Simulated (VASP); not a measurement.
A run of VASP 6.6.1 is set up as follows.

INCAR

```
PREC = Accurate
ENCUT = 700
EDIFF = 1E-7
ISMEAR = 0
SIGMA = 0.03
LREAL = False
LASPH = True
NELM = 60
ALGO = Normal
ISIF = 2
LWAVE = False
LCHARG = True
LDIPOL = True
IDIPOL = 3
DIPOL = 0.5 0.5 0.500
GGA = PE
LVHAR = True
LVACPOTAV = True
KPAR = 2
```

The input KPOINTS:

```
regular mesh
0
Gamma
  7 7 1
```

POSCAR

```
SrO                                     
1.0
    3.6788078900      0.0000000000      0.0000000000
    0.0000000000      3.6788078900      0.0000000000
    0.0000000000      0.0000000000     21.8039300000
  Sr              O             
     4     4
Direct
     0.0000000000000000    0.0000000000000000    0.3224137950997759
     0.5000000000000000    0.5000000000000000    0.4401690770020938
     0.0000000000000000    1.0000000000000000    0.5598309229979063
     0.5000000000000000    0.5000000000000000    0.6775862049002244
     0.5000000000000000    0.5000000000000000    0.3252049883026542
     0.0000000000000000    0.0000000000000000    0.4385748061640120
     0.5000000000000000    0.5000000000000000    0.5614251938359880
     0.0000000000000000    0.0000000000000000    0.6747950116973457
```

Potentials or basis: VASP PAW PBE potentials, release 64 (Sr_sv, O).

The run is started by

```console
$ cat potpaw_PBE.64/Sr_sv/POTCAR potpaw_PBE.64/O/POTCAR > POTCAR
$ mpirun -np 2 vasp_std > vasp.out
```

Predict the ionisation potential of the upper face.

3.55 eV.

Estimate the largest force.

0.005 eV/Å.

Forces in eV/Å, atoms in the order of the input:
```
Sr   0.000  0.000  0.002
Sr   0.000  0.000 -0.005
Sr   0.000  0.000  0.005
Sr   0.000  0.000 -0.002
O    0.000  0.000  0.003
O    0.000  0.000 -0.001
O    0.000  0.000  0.001
O    0.000  0.000 -0.003
```

Run time: the VASP run behind this took 2 min (wall time) on 2 MPI ranks of Intel Xeon Platinum 8488C (Sapphire Rapids). The host was shared, so the time is rough.
